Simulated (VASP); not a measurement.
# MgO: deformation potentials

MgO, Fm-3m (no. 225), 2 atoms in the cell. PBE, deformation potentials by finite strains; PAW potentials Mg, O (PBE set).

Variation: hydrostatic, xx deformation; Step (strain; for the hydrostatic kind the relative change of volume): 0.01; Strains: hydrostatic, xx.

## Input

INCAR.step1:
```
SYSTEM = MgO
PREC = Accurate ; ENCUT = 520
EDIFF = 1E-8 ; LREAL = .False.
LASPH = .True. ; LWAVE = .False.
LCHARG = .False. ; ALGO = Normal
NELM = 100 ; ISMEAR = 0
SIGMA = 0.01 ; EFERMI = MIDGAP
GGA = PE ; IBRION = 2
ISIF = 3 ; NSW = 60
EDIFFG = -0.001
```

INCAR.step2, as INCAR.step1 but for:
```
- IBRION = 2
- ISIF = 3
- NSW = 60
- EDIFFG = -0.001
+ ISYM = 0
+ NBANDS = 12
```

INCAR.step3, as INCAR.step2 but for:
```
- ISYM = 0
+ ICORELEVEL = 1
```

INCAR.step5, as INCAR.step3 but for:
```
- ICORELEVEL = 1
- NBANDS = 12
+ IBRION = 2
+ ISIF = 2
+ NSW = 40
+ EDIFFG = -0.001
```

KPOINTS.step1:
```
k-points
0
Gamma
  12 12 12
```

KPOINTS.step2:
```
k-points
0
Gamma
  14 14 14
```

KPOINTS.step3:
```
k-points
0
Gamma
  9 9 9
```

KPOINTS_OPT:
```
Gamma, valence top, conduction bottom
3
Reciprocal
 0.0000000000  0.0000000000  0.0000000000 1
 0.0000000000  0.0000000000  0.0000000000 1
 0.0000000000  0.0000000000  0.0000000000 1
```

POSCAR.step1:
```
MgO
1.0
    0.0000000000      2.0970013927      2.0970013927
    2.0970013927      0.0000000000      2.0970013927
    2.0970013927      2.0970013927      0.0000000000
Mg O
1 1
Direct
    0.0000000000      0.0000000000      0.0000000000
    0.5000000000      0.5000000000      0.5000000000
```

POSCAR.step2:
```
Mg O
 1.0000000000000000
     0.0000000000000000    2.1233369991081479    2.1233369991081479
     2.1233369991081479   -0.0000000000000000    2.1233369991081479
     2.1233369991081479    2.1233369991081479   -0.0000000000000000
 Mg  O
   1   1
Direct
  0.0000000000000000  0.0000000000000000 -0.0000000000000000
  0.5000000000000000  0.5000000000000000  0.5000000000000000
```

POSCAR.step3:
```
Mg O
 1.0000000000000000
     0.0000000000000000    2.1162709923316791    2.1162709923316791
     2.1162709923316791   -0.0000000000000000    2.1162709923316791
     2.1162709923316791    2.1162709923316791   -0.0000000000000000
 Mg  O
   1   1
Direct
  0.0000000000000000  0.0000000000000000 -0.0000000000000000
  0.5000000000000000  0.5000000000000000  0.5000000000000000
```

POSCAR.step4:
```
Mg O
 1.0000000000000000
     0.0000000000000000    2.1304265985397848    2.1304265985397848
     2.1304265985397848   -0.0000000000000000    2.1304265985397848
     2.1304265985397848    2.1304265985397848   -0.0000000000000000
 Mg  O
   1   1
Direct
  0.0000000000000000  0.0000000000000000 -0.0000000000000000
  0.5000000000000000  0.5000000000000000  0.5000000000000000
```

POSCAR.step5:
```
Mg O
 1.0000000000000000
     0.0000000000000000    2.1233369991081479    2.1233369991081479
     2.1021036291170665    0.0000000000000000    2.1233369991081479
     2.1021036291170665    2.1233369991081479    0.0000000000000000
 Mg  O
   1   1
Direct
  0.0000000000000000  0.0000000000000000  0.0000000000000000
  0.5000000000000000  0.5000000000000000  0.5000000000000000
```

POSCAR.step6:
```
Mg O
   1.00000000000000
     0.0000000000000000    2.1233369991081479    2.1233369991081479
     2.1021036291170665    0.0000000000000000    2.1233369991081479
     2.1021036291170665    2.1233369991081479    0.0000000000000000
  Mg              O
     1     1
Direct
     0.0000000000000000    0.0000000000000000    0.0000000000000000
     0.5000000000000000    0.5000000000000000    0.5000000000000000
```

POSCAR.step7:
```
Mg O
 1.0000000000000000
     0.0000000000000000    2.1233369991081479    2.1233369991081479
     2.1445703690992293    0.0000000000000000    2.1233369991081479
     2.1445703690992293    2.1233369991081479    0.0000000000000000
 Mg  O
   1   1
Direct
  0.0000000000000000  0.0000000000000000 -0.0000000000000000
  0.5000000000000000  0.5000000000000000  0.5000000000000000
```

POSCAR.step8:
```
Mg O
   1.00000000000000
     0.0000000000000000    2.1233369991081479    2.1233369991081479
     2.1445703690992293    0.0000000000000000    2.1233369991081479
     2.1445703690992293    2.1233369991081479    0.0000000000000000
  Mg              O
     1     1
Direct
     0.0000000000000000    0.0000000000000000    0.0000000000000000
     0.5000000000000000    0.5000000000000000    0.5000000000000000
```

Commands (each step's output is kept before the next begins):
```
cat potpaw_PBE.64/Mg/POTCAR potpaw_PBE.64/O/POTCAR > POTCAR
cp INCAR.step1 INCAR
cp KPOINTS.step1 KPOINTS
cp POSCAR.step1 POSCAR
mpirun -np 2 vasp_std > vasp.out
cp CONTCAR POSCAR
cp INCAR.step2 INCAR
cp KPOINTS.step2 KPOINTS
cp POSCAR.step2 POSCAR
mpirun -np 2 vasp_std > vasp.out
cp INCAR.step3 INCAR
cp KPOINTS.step3 KPOINTS
cp POSCAR.step3 POSCAR
mpirun -np 2 vasp_std > vasp.out
cp POSCAR.step4 POSCAR
mpirun -np 2 vasp_std > vasp.out
cp INCAR.step5 INCAR
cp POSCAR.step5 POSCAR
mpirun -np 2 vasp_std > vasp.out
cp INCAR.step3 INCAR
cp POSCAR.step6 POSCAR
mpirun -np 2 vasp_std > vasp.out
cp INCAR.step5 INCAR
cp POSCAR.step7 POSCAR
mpirun -np 2 vasp_std > vasp.out
cp INCAR.step3 INCAR
cp POSCAR.step8 POSCAR
mpirun -np 2 vasp_std > vasp.out
```

## Result

- Gap deformation potential per relative change of volume (eV): -9.44
- The same for the direct gap at Gamma per relative change of volume (eV): -9.44
- Gap deformation potential per strain xx, mean over the states that are equal without strain (eV): -9.43

Shift of the valence top, mean over its states that are equal at rest, against the deepest core levels (eV):

| k point | per relative change of volume | per strain xx |
|---|---|---|
| 0.000 0.000 0.000 | 4.11 | 4.11 |

Shift of the conduction bottom, mean over its states that are equal at rest, against the deepest core levels (eV):

| k point | per relative change of volume | per strain xx |
|---|---|---|
| 0.000 0.000 0.000 | -5.33 | -5.32 |

Limits: Shifts of single edges take the deepest core levels as the reference, which a strain moves a little too.

VASP 6.6.1 took 208 s on 2 cores (Intel Xeon Platinum 8175M @ 2.50GHz (Skylake/Cascade Lake)), a shared host.
